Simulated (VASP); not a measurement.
# BiSe2 (P-3m1) in VASP: single point with PBE

Aim: the single point of BiSe2 with PBE.

Everything below comes from runs of VASP 6.6.1. Logs are shortened: lines on timing, memory, paths and dates and some standing lists are left out, and cuts for length are marked.

### 1 Starting point

It takes space group P-3m1 (No. 164, trigonal). The conventional cell has a = 4.054 Å, b = 4.054 Å, c = 6.210 Å, α = 90.00°, β = 90.00°, γ = 120.00°. Bi (site symmetry -3m) is surrounded by 6 Se at 2.86 Å. Around Se (site symmetry 3m) lie 3 Bi at 2.86 Å.

The cell was built by a generator and needn't be a form met in nature.

### 2 Single point, PBE

Contents of INCAR:

```
  PREC = Accurate
  ENCUT = 520
  EDIFF = 1E-7
  ISMEAR = -1
  SIGMA = 0.1
  LREAL = False
  LASPH = True
  NELM = 80
  ALGO = Normal
  ISIF = 2
  LWAVE = False
  LCHARG = True
  GGA = PE
  LELF = True
  LVHAR = True
  NBANDS = 20
```

Contents of KPOINTS:

```
regular mesh
0
Gamma
  10 10 6
```

Contents of POSCAR:

```
BiSe2
1.0
    4.0544340000      0.0000000000      0.0000000000
   -2.0272170000      3.5112470000      0.0000000000
    0.0000000000      0.0000000000      6.2102710000
Bi Se
1 2
Direct
    0.0000000000      0.0000000000      0.0000000000
    0.3333300000      0.6666700000      0.2650000000
    0.6666700000      0.3333300000      0.7350000000
```

Potentials or basis: VASP PAW PBE potentials, release 64 (Bi_d, Se).

The run is started by

```bash
$ cat potpaw_PBE.64/Bi_d/POTCAR potpaw_PBE.64/Se/POTCAR > POTCAR
$ mpirun -np 1 vasp_std > vasp.out
```

OUTCAR:

```text
PREC = Accurate
   ENCUT = 520
   EDIFF = 1E-7
   ISMEAR = -1
   LREAL = False
   LASPH = True
   NELM = 80
   ISIF = 2
   GGA = PE

 ion  position               nearest neighbor table
   1  0.000  0.000  0.000-   2 2.86   3 2.86   3 2.86   2 2.86   3 2.86   2 2.86
   2  0.333  0.667  0.265-   1 2.86   1 2.86   1 2.86
   3  0.667  0.333  0.735-   1 2.86   1 2.86   1 2.86

  LATTYP: Found a hexagonal cell.
 ALAT       =     4.0544340000
 C/A-ratio  =     1.5317232936

  Lattice vectors:

 A1 = (   4.0544340000,   0.0000000000,   0.0000000000)
 A2 = (  -2.0272170000,   3.5112470000,   0.0000000000)
 A3 = (   0.0000000000,   0.0000000000,   6.2102710000)

Analysis of symmetry for initial positions (statically):
=====================================================================
 Subroutine PRICEL returns:
 Original cell was already a primitive cell.

 Routine SETGRP: Setting up the symmetry group for a
 hexagonal supercell.

 Subroutine GETGRP returns: Found  4 space group operations
 (whereof  4 operations were pure point group operations)
 out of a pool of 24 trial point group operations.

The static configuration has the point symmetry C_2h.

Analysis of symmetry for dynamics (positions and initial velocities):
=====================================================================
 Subroutine PRICEL returns:
 Original cell was already a primitive cell.

 Routine SETGRP: Setting up the symmetry group for a
 hexagonal supercell.

 Subroutine GETGRP returns: Found  4 space group operations
 (whereof  4 operations were pure point group operations)
 out of a pool of 24 trial point group operations.

The dynamic configuration has the point symmetry C_2h.

 Subroutine INISYM returns: Found  4 space group operations
 (whereof  4 operations are pure point group operations),
 and found     1 'primitive' translations

----------------------------------------------------------------------------------------

                                     Primitive cell

  volume of cell :      88.4102

  direct lattice vectors                    reciprocal lattice vectors
     4.054434000  0.000000000  0.000000000     0.246643551  0.142399552  0.000000000
    -2.027217000  3.511247000  0.000000000     0.000000000  0.284799104  0.000000000
     0.000000000  0.000000000  6.210271000     0.000000000  0.000000000  0.161023569

  length of vectors
     4.054434000  4.054437601  6.210271000     0.284799357  0.284799104  0.161023569

  position of ions in fractional coordinates (direct lattice)
     0.000000000  0.000000000  0.000000000
     0.333330000  0.666670000  0.265000000
     0.666670000  0.333330000  0.735000000

  ion indices of the primitive-cell ions
   primitive index   ion index
                 1           1
                 2           2
                 3           3

----------------------------------------------------------------------------------------

 KPOINTS: regular mesh

Automatic generation of k-mesh.
 Grid dimensions read from file:
 generate k-points for:   10   10    6

 Generating k-lattice:

  Cartesian coordinates                     Fractional coordinates (reciprocal lattice)
     0.024664355  0.014239955  0.000000000     0.100000000  0.000000000  0.000000000
     0.000000000  0.028479910  0.000000000     0.000000000  0.100000000  0.000000000
     0.000000000  0.000000000  0.026837261     0.000000000  0.000000000  0.166666667

  Length of vectors
     0.028479936  0.028479910  0.026837261

  Shift w.r.t. Gamma in fractional coordinates (k-lattice)
     0.000000000  0.000000000  0.000000000

 Subroutine IBZKPT returns following result:
 ===========================================

 Found    172 irreducible k-points:

 Following reciprocal coordinates:
            Coordinates               Weight
  0.000000  0.000000  0.000000      1.000000
  0.100000  0.000000  0.000000      4.000000
 -0.100000  0.100000  0.000000      2.000000
  0.200000  0.000000  0.000000      4.000000
 -0.200000  0.200000  0.000000      2.000000
  0.300000  0.000000  0.000000      4.000000
[... 16 lines left out ...]
  0.200000  0.200000  0.000000      2.000000
 -0.200000  0.400000  0.000000      4.000000
 [... further k-points ...]
   k-points           NKPTS =    172   k-points in BZ     NKDIM =    172   number of bands    NBANDS=     20
   number of dos      NEDOS =    301   number of ions     NIONS =      3
   total plane-waves  NPLWV =  43200
   dimension x,y,z NGX =    30 NGY =   30 NGZ =   48
   dimension x,y,z NGXF=    60 NGYF=   60 NGZF=   96
   ions per type =               1   2
   NGX,Y,Z   is equivalent  to a cutoff of  12.30, 12.30, 12.85 a.u.
   NGXF,Y,Z  is equivalent  to a cutoff of  24.60, 24.60, 25.70 a.u.
 SYSTEM =  unknown system
   PREC   = accura    normal or accurate (medium, high low for compatibility)
   ISTART =      0    job   : 0-new  1-cont  2-samecut
   ICHARG =      2    charge: 1-file 2-atom 10-const
   ISPIN  =      1    spin polarized calculation?
   LNONCOLLINEAR =      F non collinear calculations
   LSORBIT =      F    spin-orbit coupling
   LASPH  =      T    aspherical Exc in radial PAW
   ENCUT  =  520.0 eV  38.22 Ry    6.18 a.u.   7.54  7.54 11.55*2*pi/ulx,y,z
   NELM   =     80;   NELMIN=  2; NELMDL= -5     # of ELM steps
   EDIFF  = 0.1E-06   stopping-criterion for ELM
   LREAL  =      F    real-space projection
   EDIFFG = 0.1E-05   stopping-criterion for IOM
   NSW    =      0    number of steps for IOM
   IBRION =     -1    ionic relax: 0-MD 1-quasi-New 2-CG
   NFREE  =      0    steps in history (QN), initial steepest desc. (CG)
   ISIF   =      2    stress and relaxation
   ISYM   =      2    0-nonsym 1-usesym 2-fastsym
   POTIM  = 0.5000    time-step for ionic-motion
   TEBEG  =    0.0;   TEEND  =   0.0 temperature during run
   PSTRESS=    0.0 pullay stress
   NELECT =      27.0000    total number of electrons
   NUPDOWN=      -1.0000    fix difference up-down
   EMIN   =  10.00;   EMAX   =-10.00  energy-range for DOS
   EFERMI =   0.00;   METHOD = LEGACY
   ISMEAR =    -1;   SIGMA  =   0.10  broadening in eV -4-tet -1-fermi 0-gaus
   EFERMI_NEDOS =   21; number of points for ismear=-14 and -15
   IALGO  =     38    algorithm
   IMIX   =      4    mixing-type and parameters
     AMIX     =   0.40;   BMIX     =  1.00
     AMIX_MAG =   1.60;   BMIX_MAG =  1.00
  volume/ion in A,a.u.               =      29.47       198.87
  Fermi-wavevector in a.u.,A,eV,Ry     =   1.102458  2.083343 16.536705  1.215414
  Thomas-Fermi vector in A             =   2.238901
   LORBIT       =      0    0 simple, 1 ext, 2 COOP (PROOUT), +10 PAW based schemes
   GGA     = PE    functional components
   LHFCALC =     F    Hartree Fock is set to
   AEXX    =    0.0000 exact exchange contribution
   IVDW    =     0    specifies the selected vdW correction
   LEPSILON=     F    determine dielectric tensor
   LRPA    =     F    only Hartree local field effects (RPA)
 non-spin polarized calculation
  energy-cutoff  :      520.00
  volume of cell :       88.41
 maximum number of plane-waves:      2404
   NGX = 15   NGY = 15   NGZ = 23

 number of electron      26.9999993 magnetization

 Free energy of the ion-electron system (eV)
  ---------------------------------------------------
  ext. energy  EPLUGINS =         0.00000000
  ---------------------------------------------------
  free energy    TOTEN  =       -11.23659055 eV

  energy without entropy =      -11.15282368  energy(sigma->0) =      -11.19470711

 E-fermi :   3.5667     XC(G=0):  -9.1298

 val. band max:        3.5653485452   @ k =  -0.2000   0.2000   0.5000
 cond. band min:       3.6203281096   @ k =   0.3000   0.0000   0.0000
 fundamental gap:      0.0549795645
 Fermi energy:         3.5666693804

 k-point     1 :       0.0000    0.0000    0.0000
  band No.  band energies     occupation
      1     -19.1264      2.00000
      2     -19.1264      2.00000
      3     -19.1163      2.00000
      4     -19.1016      2.00000
      5     -19.1015      2.00000
      6     -10.5381      2.00000
[... 12 lines left out ...]
     19      11.6710      0.00000
     20      12.0265      0.00000

 k-point     2 :       0.1000    0.0000    0.0000
  band No.  band energies     occupation
      1     -19.1284      2.00000
      2     -19.1235      2.00000
      3     -19.1143      2.00000
      4     -19.1032      2.00000
      5     -19.1015      2.00000
      6     -10.4422      2.00000
[... 12 lines left out ...]
     19      11.3399      0.00000
     20      11.4995      0.00000

 k-point     3 :      -0.1000    0.1000    0.0000
  band No.  band energies     occupation
      1     -19.1284      2.00000
      2     -19.1235      2.00000
      3     -19.1143      2.00000
      4     -19.1032      2.00000
      5     -19.1015      2.00000
      6     -10.4422      2.00000
[... 12 lines left out ...]
     19      11.3399      0.00000
     20      11.4995      0.00000

 k-point     4 :       0.2000    0.0000    0.0000
  band No.  band energies     occupation
      1     -19.1349      2.00000
      2     -19.1172      2.00000
      3     -19.1105      2.00000
      4     -19.1053      2.00000
      5     -19.1002      2.00000
      6     -10.1598      2.00000
[... 12 lines left out ...]
     19      11.0434      0.00000
     20      12.1904      0.00000

 k-point     5 :      -0.2000    0.2000    0.0000
  band No.  band energies     occupation
      1     -19.1350      2.00000
      2     -19.1172      2.00000
      3     -19.1105      2.00000
      4     -19.1053      2.00000
      5     -19.1002      2.00000
      6     -10.1598      2.00000
[... 12 lines left out ...]
     19      11.0433      0.00000
     20      12.1910      0.00000
[... 353 lines left out ...]
      6      -8.8103      2.00000
[... 12 lines left out ...]
     19      12.1041      0.00000
     20      13.3195      0.00000

 k-point    22 :       0.5000    0.4000    0.0000
  band No.  band energies     occupation
      1     -19.1513      2.00000
      2     -19.1156      2.00000
      3     -19.1149      2.00000
      4     -19.0923      2.00000
      5     -19.0867      2.00000
      6      -8.8103      2.00000
[... 12 lines left out ...]
     19      12.1040      0.00000
     20      13.3195      0.00000

 k-point    23 :       0.2000    0.2000    0.0000
  band No.  band energies     occupation
      1     -19.1411      2.00000
      2     -19.1185      2.00000
      3     -19.1091      2.00000
      4     -19.1045      2.00000
      5     -19.0899      2.00000
      6      -9.4570      2.00000
[... 12 lines left out ...]
     19       9.8868      0.00000
     20      12.8465      0.00000

 k-point    24 :      -0.2000    0.4000    0.0000
  band No.  band energies     occupation
      1     -19.1411      2.00000
      2     -19.1185      2.00000
      3     -19.1091      2.00000
      4     -19.1045      2.00000
      5     -19.0899      2.00000
      6      -9.4570      2.00000
[... 12 lines left out ...]
     19       9.8868      0.00000
     20      12.8465      0.00000

 [... further k-points ...]
[... 5 lines left out ...]
  --------------------------------------------------------------------------------------
  -------------------------------------------------------------------------------------
  Total        1.0396640      1.0395011      1.8356005     -0.0001432     -0.0001772      0.0003069
  in kB       18.8408898     18.8379378     33.2649283     -0.0025951     -0.0032117      0.0055620
  external PRESSURE =      23.6479186 kB  Pullay stress =       0.0000000 kB

 VOLUME and BASIS-vectors are now :
 -----------------------------------------------------------------------------
  energy-cutoff  :      520.00
  volume of cell :       88.41
      direct lattice vectors                 reciprocal lattice vectors
     4.054434000  0.000000000  0.000000000     0.246643551  0.142399552  0.000000000
    -2.027217000  3.511247000  0.000000000     0.000000000  0.284799104  0.000000000
     0.000000000  0.000000000  6.210271000     0.000000000  0.000000000  0.161023569

 POSITION                                       TOTAL-FORCE (eV/Angst)
 -----------------------------------------------------------------------------------
      0.00000      0.00000      0.00000         0.000000      0.000000      0.000000
     -0.00002      2.34084      1.64572         0.000103     -0.000059      0.642385
      2.02724      1.17040      4.56455        -0.000103      0.000059     -0.642385
 -----------------------------------------------------------------------------------
    total drift:                                0.000000      0.000000      0.000000

  FREE ENERGIE OF THE ION-ELECTRON SYSTEM (eV)
  ---------------------------------------------------
  free  energy   TOTEN  =       -11.2365905453 eV

  energy  without entropy=      -11.1528236766  energy(sigma->0) =      -11.19470711
```

Run time: 2 min. Hardware: 1 thread of Intel Xeon 6975P-C (Granite Rapids), shared host; peak memory 0.41 GiB.

What came out:

```yaml
Free_energy: -11.2366 eV
Pressure: 2.4 GPa
Largest_force: 0.642 eV/Å
Band_gap_on_the_k_mesh: none (metal or under the smearing width)
```

Forces on the atoms (eV/Å):
```
Bi   0.000  0.000  0.000
Se   0.000  0.000  0.642
Se   0.000  0.000 -0.642
```

Levels at points of the mesh, in eV from the Fermi level:
```
           k point  band 12  band 13  band 14  band 15  band 16  band 17
(0.00, 0.00, 0.00)    -0.71    -0.71    -0.55     1.84     3.03     3.03
(0.50, 0.00, 0.00)    -1.73    -0.50    -0.10     2.46     3.68     4.97
(0.50, 0.50, 0.00)    -1.73    -0.50    -0.10     2.46     3.68     4.97
(0.00, 0.00, 0.50)    -0.49    -0.49     0.45     1.44     2.71     2.71
(0.50, 0.00, 0.50)    -1.43    -1.00    -0.38     3.20     3.64     4.44
(0.50, 0.50, 0.50)    -1.43    -1.00    -0.38     3.20     3.64     4.44
```

Caveat: spin-orbit coupling is left out, which moves the levels of the heavy elements; this functional lacks dispersion, which binds the layers, so the pressure and a relaxed spacing across them are unreliable.
